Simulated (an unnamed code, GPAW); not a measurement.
# Screening of a field by BaS (001), 8 units, part 2 of 3

Wanted: the out-of-plane polarisability of BaS (001), 8 units.

GPAW 26.7.0 and the unnamed code; unnamed-code plane waves; layer without images along its normal, relaxation of atoms and in-plane cell (the session's first sound run).

So far. Step 2 (Relaxing the atoms): The relaxation lowered the energy of the cell by 0.0148 eV.

**3. The slab's potential**

The work function is the vacuum plateau of the electrostatic potential less the Fermi level; a dipole layer lets the two faces have plateaus of their own.

This step: GPAW, PAW setups; slab in vacuum (GPAW 26.7.0).

The cell differs from the one that the last finished run ended in (c 68.530 → 40.433 Å).

Contents of run.py:

```python
import json
import numpy as np
from ase import Atoms
from gpaw import GPAW, PW

slab = Atoms(
    ['Ba', 'S', 'Ba', 'S', 'Ba', 'S', 'Ba', 'S', 'Ba', 'S', 'Ba', 'S', 'Ba', 'S', 'Ba', 'S'],
    positions=[
        [2.26014, 2.26014, 9.00558],
        [0.00000, 0.00000, 9.00000],
        [-0.00000, -0.00000, 12.15719],
        [2.26014, 2.26014, 12.14635],
        [2.26014, 2.26014, 15.38451],
        [-0.00000, -0.00000, 15.39083],
        [-0.00000, -0.00000, 18.60685],
        [2.26014, 2.26014, 18.60358],
        [2.26014, 2.26014, 21.82633],
        [-0.00000, -0.00000, 21.82960],
        [0.00000, 0.00000, 25.04867],
        [2.26014, 2.26014, 25.04235],
        [2.26014, 2.26014, 28.27600],
        [0.00000, -0.00000, 28.28683],
        [0.00000, 0.00000, 31.42760],
        [2.26014, 2.26014, 31.43318]],
    cell=[[4.52028, -0.0, 0.0], [-0.0, 4.52028, 0.0], [0.0, 0.0, 40.4332]],
    pbc=[True, True, False])

slab.calc = GPAW(mode=PW(400), xc='PBE', kpts={'size': (6, 6, 1), 'gamma': True},
                 occupations={'name': 'fermi-dirac', 'width': 0.05}, nbands='160%',
                 convergence={'density': 1e-05}, maxiter=200,
                 poissonsolver={'dipolelayer': 'xy'},
                 symmetry={'tolerance': 1e-3}, txt='slab.txt')
result = {}
energy = slab.get_potential_energy()
fermi = slab.calc.get_fermi_level()
v = slab.calc.get_electrostatic_potential().mean((0, 1)) - fermi
n = slab.calc.get_pseudo_density().mean((0, 1))
L = slab.cell[2, 2]
z = np.arange(len(v)) * L / len(v)
low, high = slab.positions[:, 2].min(), slab.positions[:, 2].max()
below, above = np.interp([low - 6.8, high + 6.8], z, v)
slopes = [np.interp(x, z, np.gradient(v, z)) for x in (low - 6.8, high + 6.8)]
eps = np.array([[slab.calc.get_eigenvalues(k, s) for k in range(len(slab.calc.get_ibz_k_points()))]
                for s in range(slab.calc.get_number_of_spins())]) - fermi
top, bottom = eps[eps < 0].max(), eps[eps > 0].min()
dipole = slab.get_dipole_moment()[2]
print(f'energy {energy:.4f} eV, Fermi level {fermi:.4f} eV, dipole {dipole:.5f} e A')
print(f'potential 6.8 A off the faces, from the Fermi level: lower {below:.4f} eV, upper {above:.4f} eV')
print(f'slope of the potential there: lower {slopes[0]:.5f}, upper {slopes[1]:.5f} eV/A')
print(f'nearest levels on the mesh: {top:.4f} and {bottom:.4f} eV')
print('magnetic moment', round(slab.get_magnetic_moment(), 3))
result.update(energy=energy, fermi=fermi, dipole=dipole, below=below, above=above, slopes=slopes, edges=[top, bottom],
              z=z.tolist(), v=v.tolist(), n=n.tolist(), positions=slab.positions.tolist(),
              forces=slab.get_forces(apply_constraint=False).tolist(), moments=slab.get_magnetic_moments().tolist())
json.dump(result, open('result.json', 'w'))
```

Command:

```
> OMP_NUM_THREADS=1 OPENBLAS_NUM_THREADS=1 python run.py
```

The program printed:

```text
energy -80.4653 eV, Fermi level 2.6574 eV, dipole 0.00002 e A
potential 6.8 A off the faces, from the Fermi level: lower 3.1627 eV, upper 3.1628 eV
slope of the potential there: lower -0.00001, upper 0.00001 eV/A
nearest levels on the mesh: -1.0263 and 0.9805 eV
magnetic moment 0.0
```

This step gave:

- dipole along the normal: 2.27e-5 e·Å
- levels nearest the Fermi level on the mesh: -1.026, 0.9805 eV from the Fermi level
- upper work function: 3.163 eV
- lower work function: 3.163 eV
- upper ionisation energy: 4.189 eV

The electrostatic potential energy of an electron (without an applied field's), less the Fermi level, planar mean by z:

```
z (Å)  electrostatic potential energy of an electron (without an applied field's), less the Fermi level, planar mean (eV)
    0                                                                                                                3.16
    1                                                                                                                3.16
    2                                                                                                                3.16
    3                                                                                                                3.16
    4                                                                                                                3.16
    5                                                                                                                3.16
    6                                                                                                                3.14
    7                                                                                                                2.93
    8                                                                                                             -0.0455
    9                                                                                                               -22.7
   10                                                                                                             -0.0427
   11                                                                                                                1.10
   12                                                                                                               -20.8
   13                                                                                                               -1.75
   14                                                                                                                1.85
   15                                                                                                               -13.1
   16                                                                                                               -6.17
   17                                                                                                                2.11
   18                                                                                                               -6.35
   19                                                                                                               -12.8
   20                                                                                                                1.88
   21                                                                                                               -2.15
   22                                                                                                               -20.0
   23                                                                                                                1.06
   24                                                                                                               0.286
   25                                                                                                               -21.9
   26                                                                                                              -0.479
   27                                                                                                                1.54
   28                                                                                                               -16.9
   29                                                                                                               -3.72
   30                                                                                                                2.00
   31                                                                                                               -11.5
   32                                                                                                               -7.21
   33                                                                                                                2.50
   34                                                                                                                3.10
   35                                                                                                                3.16
   36                                                                                                                3.16
   37                                                                                                                3.16
   38                                                                                                                3.16
   39                                                                                                                3.16
   40                                                                                                                3.16
```

The pseudo valence density, planar mean oscillates, so the rows of the table below give means over windows of 1 Å about each position, cut where the curve ends. Its first 14 maxima inside the range that stand out by 2 % of the span (Å: e/Å³): 8.6: 0.423, 9.4: 0.433, 11.8: 0.436, 12.4: 0.428, 15.0: 0.431, 15.8: 0.425, 18.2: 0.430, 19.0: 0.427, 21.4: 0.427, 22.2: 0.430, 24.6: 0.425, 25.5: 0.431, 28.0: 0.428, 28.7: 0.436. Its first 14 minima: 9.0: 0.373, 10.5: 0.0569, 12.2: 0.375, 13.7: 0.0487, 15.4: 0.373, 16.9: 0.0509, 18.6: 0.373, 20.1: 0.0509, 21.8: 0.373, 23.5: 0.0509, 25.0: 0.373, 26.7: 0.0487, 28.2: 0.375, 30.0: 0.0569.

Table of pseudo valence density, planar mean by z; means over each step:

```
z (Å)  pseudo valence density, planar mean (e/Å³)
    4                                      7.3e-6
    5                                      7.9e-5
    6                                      8.5e-4
    7                                      0.0109
    8                                       0.175
    9                                       0.406
   10                                       0.186
   11                                       0.138
   12                                       0.399
   13                                       0.236
   14                                      0.0855
   15                                       0.365
   16                                       0.312
   17                                      0.0714
   18                                       0.314
   19                                       0.364
   20                                      0.0849
   21                                       0.243
   22                                       0.398
   23                                       0.130
   24                                       0.168
   25                                       0.405
   26                                       0.198
   27                                       0.105
   28                                       0.382
   29                                       0.280
   30                                      0.0875
   31                                       0.357
   32                                       0.322
   33                                      0.0386
   34                                     0.00247
   35                                      2.2e-4
   36                                      2.0e-5
```

The layer is gapped, so the Fermi level lies somewhere inside the gap, set by smearing and numerics, and these work functions are no property of the material; the band edges below the vacuum level are. The potential is flat to 6.2e-6 eV/Å where it is read, so the vacuum is wide enough. The geometry is the other program's minimum; here the largest force on a free atom is 0.031 eV/Å.

**4. In a field**

A uniform field along the normal polarises the slab; the atoms stay fixed, so this is the electronic response alone.

Edit run.py of step 3 so:

```diff
@@ -4,2 +4,3 @@
 from gpaw import GPAW, PW
+from gpaw.external import ConstantElectricField
 
@@ -31,2 +32,3 @@
                  poissonsolver={'dipolelayer': 'xy'},
+                 external=ConstantElectricField(-0.2, [0, 0, 1]),
                  symmetry={'tolerance': 1e-3}, txt='slab.txt')
```

The program printed:

```text
energy -80.5126 eV, Fermi level 2.7644 eV, dipole -0.47273 e A
potential 6.8 A off the faces, from the Fermi level: lower 0.9673 eV, upper 5.1538 eV
slope of the potential there: lower 0.00001, upper 0.00002 eV/A
nearest levels on the mesh: -0.6876 and 0.6526 eV
magnetic moment 0.0
```

This step gave:

```
dipole along the normal                                         : -0.4727 e·Å
levels nearest the Fermi level on the mesh                      : -0.6876, 0.6526 eV from the Fermi level
potential below the slab, the applied field's own ramp left out : 0.9673 eV from the Fermi level
potential above the slab, the applied field's own ramp left out : 5.154 eV from the Fermi level
```

Electrostatic potential energy of an electron (without an applied field's), less the Fermi level, planar mean against z:

```
z (Å)  electrostatic potential energy of an electron (without an applied field's), less the Fermi level, planar mean (eV)
    0                                                                                                                3.06
    1                                                                                                               0.967
    2                                                                                                               0.967
    3                                                                                                               0.967
    4                                                                                                               0.967
    5                                                                                                               0.966
    6                                                                                                               0.950
    7                                                                                                               0.764
    8                                                                                                               -2.13
    9                                                                                                               -24.6
   10                                                                                                               -1.76
   11                                                                                                              -0.490
   12                                                                                                               -22.2
   13                                                                                                               -2.98
   14                                                                                                               0.741
   15                                                                                                               -14.0
   16                                                                                                               -6.94
   17                                                                                                                1.49
   18                                                                                                               -6.82
   19                                                                                                               -13.1
   20                                                                                                                1.75
   21                                                                                                               -2.16
   22                                                                                                               -19.8
   23                                                                                                                1.41
   24                                                                                                               0.758
   25                                                                                                               -21.2
   26                                                                                                               0.349
   27                                                                                                                2.50
   28                                                                                                               -15.7
   29                                                                                                               -2.42
   30                                                                                                                3.44
   31                                                                                                               -9.89
   32                                                                                                               -5.41
   33                                                                                                                4.43
   34                                                                                                                5.08
   35                                                                                                                5.15
   36                                                                                                                5.15
   37                                                                                                                5.15
   38                                                                                                                5.15
   39                                                                                                                5.15
   40                                                                                                                5.15
```

Force by atom:

```
atom  x (eV/Å)  y (eV/Å)  z (eV/Å)   size
 Ba1     0.000     0.000    -0.132  0.132
  S2     0.000     0.000     0.073  0.073
 Ba3     0.000     0.000    -0.098  0.098
  S4     0.000     0.000     0.109  0.109
 Ba5     0.000     0.000    -0.109  0.109
  S6     0.000     0.000     0.108  0.108
 Ba7     0.000     0.000    -0.108  0.108
  S8     0.000     0.000     0.107  0.107
 Ba9     0.000     0.000    -0.107  0.107
 S10     0.000     0.000     0.108  0.108
Ba11     0.000     0.000    -0.106  0.106
 S12     0.000     0.000     0.107  0.107
Ba13     0.000     0.000    -0.110  0.110
 S14     0.000     0.000     0.101  0.101
Ba15     0.000     0.000    -0.077  0.077
 S16     0.000     0.000     0.135  0.135
```

The dipole is now -0.473 e Å, against 2.3e-5 in the run without a field.

[end of part 2 of 3]

[Logs are printed without paths, hosts, clocks, repeated set-up lines and the standing remarks that a program may print on its own settings, such as how far it seeks lower states.]

[Hosts, paths, dates, database ids (printed as entryN), source tags and the programs' standing remarks are cut or masked in the printed files.]
